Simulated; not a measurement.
# EuN: levels along high-symmetry lines

```
Eu N
1.0
     0.00000    2.69426    2.69426
     2.69426    0.00000    2.69426
     2.69426    2.69426    0.00000
Eu N
1 1
Direct
  0.00000 0.00000 0.00000
  0.25000 0.25000 0.25000
```

Atoms are numbered in the order listed.

The structure comes from a relaxation in the same program, started in the zincblende type, and has space group F-43m. Whether it is a known phase or the ground state wasn't checked.

Where the f shell is localised, expect the real compound to differ from this run without U.

Other magnetic orders may lie lower; this is the state that the run reached.

Spin–orbit coupling is left out, though it moves levels of the heavy atoms by tenths of an eV or more.

These are results of DFT, PBE, all-electron LAPW, scalar-relativistic, not measurements.

Settings: a Γ-centred 12×12×12 k mesh, Fermi–Dirac smearing of 0.08 eV, basis error target 0.25 meV/atom, spin-polarised from start moments Eu1 7 μB, ending with a cell moment of 6.00 μB.

Points in fractions of the reciprocal vectors of this cell: Γ (0, 0, 0), X (-0.5, -0.5, 0), U (-0.375, -0.375, 0.25), K (-0.375, 0, 0.375), L (0, 0, 0.5), W (-0.5, -0.25, 0.25). The path joins them by straight lines in the order Γ–X–U–K–Γ–L–W–X; legs that retrace an earlier one aren't tabulated. Energies are in eV from the Fermi level.

(1) Metal or insulator at this level of theory?

(2) Tabulate bands 16 to 21 of the spin-down channel, counted from the lowest band of the run, along the path.

Results:

(1) No gap opens: metallic or semimetallic.

(2) 
```tsv
k (1/Å)	point	band 16	band 17	band 18	band 19	band 20	band 21
0.00	Γ	-2.14	-2.14	-2.14	1.50	3.99	3.99
0.29		-2.42	-1.95	-1.95	2.14	3.88	4.00
0.58		-2.77	-1.43	-1.43	2.98	3.49	3.97
0.87		-2.91	-0.83	-0.83	2.76	3.64	3.89
1.17	X	-2.94	-0.55	-0.55	2.82	3.64	3.87
1.27		-2.90	-0.57	-0.57	2.81	3.64	3.86
1.37		-2.77	-0.64	-0.64	2.79	3.66	3.86
1.48		-2.58	-0.75	-0.74	2.75	3.70	3.85
1.58	U	-2.35	-0.89	-0.88	2.72	3.75	3.85
1.76		-2.14	-1.28	-0.76	2.77	3.76	3.85
1.94		-1.78	-1.72	-0.71	2.83	3.75	3.86
2.11		-2.14	-1.28	-0.76	2.77	3.76	3.85
2.29	K	-2.35	-0.89	-0.88	2.72	3.75	3.85
2.60		-1.82	-1.47	-1.36	3.03	3.83	3.84
2.91		-2.21	-1.77	-1.62	3.05	3.82	3.87
3.22		-2.31	-2.05	-1.94	2.19	3.93	3.96
3.53	Γ	-2.14	-2.14	-2.14	1.50	3.99	3.99
3.78		-2.25	-2.06	-2.06	1.99	3.96	3.97
4.03		-2.20	-1.85	-1.85	2.78	3.91	3.92
4.29		-1.80	-1.68	-1.68	3.13	3.86	3.87
4.54	L	-1.62	-1.62	-1.52	3.21	3.80	3.85
4.75		-1.71	-1.56	-1.41	3.19	3.79	3.85
4.95		-1.79	-1.62	-1.06	3.03	3.76	3.86
5.16		-1.78	-1.72	-0.71	2.83	3.75	3.86
5.36	W	-1.77	-1.74	-0.59	2.78	3.74	3.85
5.51		-2.22	-1.29	-0.58	2.78	3.72	3.85
5.65		-2.60	-0.90	-0.57	2.80	3.68	3.86
5.80		-2.85	-0.64	-0.56	2.81	3.65	3.86
5.95	X	-2.94	-0.55	-0.55	2.82	3.64	3.87
```

Timing: the run behind this (2 atoms in its input) took 1.8 min of wall time on one thread (processor not recorded). The command was `dft run input.yaml --threads 1 --pin off --max-ram 3072MiB --backend cpu --events-out ev --progress --plain --runs-dir out`. The program was a development build.
